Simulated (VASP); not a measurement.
CeO:

```
CELL_PARAMETERS angstrom
2.88810 0.00000 0.00000
0.00000 2.88810 0.00000
0.00000 0.00000 2.88810
ATOMIC_POSITIONS crystal
Ce 0.00000 0.00000 0.00000
O 0.50000 0.50000 0.50000
```

The cell comes from a database or a generator and needn't be the stable form of this composition.

Base run:

* Program: VASP 6.6.1
* Functional: PBEsol
* Potentials or basis: VASP PAW PBE potentials, release 64 (Ce, O)
* Cutoff: 520 eV
* k mesh: 7 × 7 × 7
* Occupations: gaussian, width 0.05 eV
* Spin: no spin polarisation
* Hubbard terms: Ce f U = 2 eV

Its results: band gap on the k mesh none (metal or under the smearing width); pressure 34.9 GPa.

**Question.** The run is repeated on the same cell with these changes: spin from no spin polarisation to collinear spin, random start; further incar settings from ALGO = Fast; EDIFF = 1e-07 to ALGO = Normal; EDIFF = 1e-06. What comes out?

**Answer.** Band gap on the k mesh none (metal or under the smearing width); pressure 35.4 GPa; net moment -0.16 μB per cell; site moments Ce -0.17; O +0.00 μB.

Caveats: the pressure on the cell as given is tens of GPa; the PAW data sets were made with another functional, which shifts forces and pressure a little; U without spin polarisation on a metal has little footing (some runs); the magnetic or orbital state may not be the lowest (some runs); spin-orbit coupling is left out, which moves the levels of the heavy elements (some runs).

Not every run made on this cell is shown here.

Cost: of two timed runs behind this (PBEsol+U single point; inputs of 2 atoms), the shorter needed 38 s of wall time and the longer 45 s, on one MPI rank of Intel Xeon Platinum 8488C (Sapphire Rapids). Launch command: `mpirun -np 1 vasp_std > vasp.out`. The hosts were shared with other jobs.
